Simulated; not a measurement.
input.yaml

```yaml
crystal:
  lattice:
    - [3.0707971373, 0.0, 0.0]
    - [-1.5353985687, 2.6593883308, 0.0]
    - [0.0, 0.0, 30.0]
  atoms:
    - { symbol: Ta, position: [0.3333333333, 0.6666666667, 0.539287369] }
    - { symbol: Ta, position: [0.6666666667, 0.3333333333, 0.460712631] }
    - { symbol: "N", position: [0.0, 0.0, 0.5] }
  periodic: [true, true, false]
basis:
  ecutwfc: 420
kpoints:
  mp_grid: { grid: [15, 15, 1] }
  band_path:
    path:
      - [0, 0, 0]
      - [0.5, 0, 0]
      - [0.333333333333, 0.333333333333, 0]
      - [0, 0, 0]
    npoints: 8
hamiltonian:
  xc: pbe
  dispersion: d3bj
scf:
  occupations: { method: gaussian, width: 0.1 }
output:
  forces: true
  stress: true
  eigenvalues: true
efield:
  axis: 3
  amplitude: 0.2
```

It can be run as
```bash
dft run input.yaml --threads 1 --pin off --backend cpu --events-out ev --progress --plain --runs-dir out  # memory cap (--max-ram) not shown
```

Computed with DFT PBE+D3(BJ), scalar-relativistic, plane waves, PAW.

Part of what the program printed, abridged:

```
Pseudopotentials: kind: paw
Pseudopotential: Ta, paw, valence charge 13, recommended cutoff 420 eV (normal)
Pseudopotential: N, paw, valence charge 5, recommended cutoff 420 eV (normal)
Functional definition: PBE
Crystal: 3 atoms, lattice volume = 244.993 Å³
Basis set: ecut = 420 eV, 4757 PW (Γ), exchange–correlation on 48×48×432 points (8 copies of the dense FFT grid, shifted against one another)
Bands: 20, of which v1, the nominal top of the filled ones, is band 16 counted from 1 (15 counted from 0)
Symmetry: 6 space group operations
k-points: 27 of 225 (time reversal used)
Initial density: superposition of atomic densities (neutral atoms: chi_scale 0, normalization atom, screened)
Initial wavefunctions: pseudopotential atomic-orbital guess
Functional: x = pbe(κ = 0.804, μ = 0.21951497), c = pbe(β = 0.06672455)
SCF iter   1: F=—  HF=-20251.165752 eV  |F-HF|=—  |Δ(HF+E_count)|=         —  Δρ=5.07e-2  dr2=1.26e1  ethr=3.10e-3  p=0.052 e·Å  V_vac-E_F(+/−)=7.44/5.32 eV  ⟨swp⟩=11.6  Hψ=4466  notcnv=0
efield: sawtooth ramp at fractional position 0.7833 (placed from the atoms, in the widest stretch of the axis that holds none; the zero of the levels goes with the place), width 0.4333; the density the first Hamiltonian is built on has a dipole p = 0.052 e·Å; `efield.dipole_correction` is off, so that where the cell repeats along the axis the dipole's images put a field D = 3.85e-2 V/Å through it; the planar-averaged density in the ramp window peaks in size at 6.6e-6 e/Å³
SCF iter   2: F=—  HF=-20248.785596 eV  |F-HF|=—  |Δ(HF+E_count)|=    2.38e0  Δρ=1.37e-2  dr2=6.43e-1  ethr=3.10e-3  p=0.055 e·Å  V_vac-E_F(+/−)=5.74/3.69 eV  ⟨swp⟩=6.4  Hψ=2039  notcnv=0  defer=2
SCF iter   3: F=—  HF=-20248.729669 eV  |F-HF|=—  |Δ(HF+E_count)|=   5.59e-2  Δρ=4.67e-3  dr2=9.83e-2  ethr=2.07e-3  p=0.056 e·Å  V_vac-E_F(+/−)=5.99/3.95 eV  ⟨swp⟩=4.3  Hψ=1483  notcnv=0  defer=3
SCF iter   4: F=—  HF=-20248.704380 eV  |F-HF|=—  |Δ(HF+E_count)|=   2.53e-2  Δρ=1.05e-3  dr2=2.87e-3  ethr=3.17e-4  p=0.056 e·Å  V_vac-E_F(+/−)=5.87/3.85 eV  ⟨swp⟩=3.9  Hψ=1546  notcnv=0  defer=7
SCF iter   5: F=—  HF=-20248.704781 eV  |F-HF|=—  |Δ(HF+E_count)|=   4.01e-4  Δρ=2.04e-4  dr2=1.70e-4  ethr=9.27e-6  p=0.056 e·Å  V_vac-E_F(+/−)=5.85/3.82 eV  ⟨swp⟩=3.6  Hψ=1171  notcnv=0  defer=7
SCF iter   6: F=—  HF=-20248.704883 eV  |F-HF|=—  |Δ(HF+E_count)|=   1.02e-4  Δρ=6.22e-5  dr2=1.89e-5  ethr=5.49e-7  p=0.056 e·Å  V_vac-E_F(+/−)=5.83/3.81 eV  ⟨swp⟩=3.6  Hψ=1086  notcnv=0  defer=7
SCF iter   7: F=—  HF=-20248.705015 eV  |F-HF|=—  |Δ(HF+E_count)|=   1.33e-4  Δρ=2.04e-5  dr2=6.98e-6  ethr=6.11e-8  p=0.056 e·Å  V_vac-E_F(+/−)=5.82/3.80 eV  ⟨swp⟩=4.1  Hψ=1293  notcnv=0  defer=7
SCF iter   8: F=—  HF=-20248.705016 eV  |F-HF|=—  |Δ(HF+E_count)|=   2.62e-7  Δρ=5.82e-6  dr2=2.72e-7  ethr=2.25e-8  p=0.057 e·Å  V_vac-E_F(+/−)=5.82/3.80 eV  ⟨swp⟩=1.9  Hψ=666  notcnv=0  defer=7
SCF iter   9: F=-20248.705016 eV  HF=-20248.705016 eV  |F-HF|=1.73e-8  |Δ(HF+E_count)|=   1.18e-7  Δρ=2.25e-6  dr2=2.12e-8  ethr=3.23e-10  p=0.057 e·Å  V_vac-E_F(+/−)=5.82/3.80 eV  ⟨swp⟩=16.0  Hψ=4361  notcnv=0
SCF 1 converged in 9 iterations: F = -20248.705016 eV  dr2 = 2.12e-8
efield: sawtooth ramp at fractional position 0.7833 (kept from the solve that this one continues, or follows in the run), width 0.4333; the density the first Hamiltonian is built on has a dipole p = 0.057 e·Å; `efield.dipole_correction` is off, so that where the cell repeats along the axis the dipole's images put a field D = 4.17e-2 V/Å through it; the planar-averaged density in the ramp window peaks in size at 5.4e-6 e/Å³
SCF converged after 9 iterations
Free energy (F): -20248.705016 eV
Harris-Foulkes:  -20248.705016 eV  (|F-HF|=1.73e-8)
Internal energy: -20248.699161 eV  (E = F + TS)
E sigma→0 (E₀):  -20248.702088 eV
Entropy (-TS):   -0.005855 eV (-1.952 meV/atom)
Fermi energy:    -4.875801 eV
Dipole field:    D = 0.041717 V/Å  (p = 0.056481 e·Å, saw-weighted)
Work function:   not extracted (applied field tilts the vacuum); planar V_es + V_field profile in the machine report
Levels:          The Fermi level and band energies are counted from a zero that moves with the ramp; work functions are not
--- Per-component energies (eV) ---
  E_band       = -934.551589
  E_kinetic    = 863.535734
  E_local      = -66633.281591  (includes V_loc(G=0)·N_el)
  E_nonlocal   = 73.880005
  E_hartree    = 32744.823810
  E_xc         = -495.993565
  E_vxc        = -483.130611  (∫ρ·V_xc dr)
  E_paw        = -16920.557385  (= ΣΔE_a)
  E_vpaw       = -245.170858  (= ΣTr[D̂ρ^β])
  E_aug_tail   = 0.000459  (compensation charges beyond the density's cutoff)
  E_efield     = -0.011296  (sawtooth field / dipole correction)
  E_vefield    = -0.011296  (∫n·V_field dr)
  E_ewald      = 30119.765022
  E_disp       = -0.860353  (pairwise vdW)
  E_smearing   = -0.005855  (= −TS)
--- Forces (eV/Å), atoms counted from 1 ---
  atom   1  Ta     0.00000000     0.00000000    -0.00172293
  atom   2  Ta     0.00000000     0.00000000    -0.00213106
  atom   3  N      0.00000000     0.00000000     0.00386383
--- 2D stress c σ (N/m, compression-positive) ---
        0.005432       0.000000       0.000000
        0.000000       0.005432       0.000000
        0.000000       0.000000       0.000000
  P = ½ c Tr σ = 0.0054 N/m
--- Band table (eV; the first three rows and the last of 27) ---
  k-point 0: bands = ["-73.4538", "-73.3955", "-40.5428", "-39.8447", "-39.6507", "-39.6507", "-39.5718", "-39.5718", "-22.3914", "-13.6290", "-11.4664", "-11.4664", "-7.6337", "-5.8903", "-5.7454", "-5.4517", "-5.4517", "-3.5201", "-3.4018", "-3.4018"]
  k-point 1: bands = ["-73.4514", "-73.3942", "-40.5346", "-39.8519", "-39.6765", "-39.6615", "-39.5976", "-39.5744", "-22.3534", "-13.5125", "-11.6244", "-11.4529", "-7.4638", "-6.0489", "-5.7205", "-5.6421", "-5.3463", "-3.8839", "-3.4836", "-2.9111"]
  k-point 2: bands = ["-73.4446", "-73.3907", "-40.5119", "-39.8837", "-39.7382", "-39.6904", "-39.6682", "-39.5835", "-22.2507", "-13.1941", "-11.9859", "-11.4217", "-7.1225", "-6.4779", "-6.1519", "-5.3921", "-5.0481", "-3.9517", "-3.5122", "-3.0005"]
  k-point 26: bands = ["-73.3786", "-73.3751", "-40.2665", "-40.2540", "-40.2518", "-39.9665", "-39.8466", "-39.8447", "-21.6549", "-12.5288", "-12.5284", "-11.2560", "-6.2650", "-6.2600", "-6.2584", "-4.6238", "-3.3219", "-3.3205", "-1.7036", "-1.6915"]
```

The calculation finished and met its thresholds.

Spin–orbit coupling is left out, which can shift energies with elements as heavy as these. Spin polarisation was left out, and a magnetic state may lie lower.

Run time: the PBE+D3(BJ) single point behind this (3 atoms in its input) took 26 s (wall time) on one thread (processor not recorded). The program was a development build.
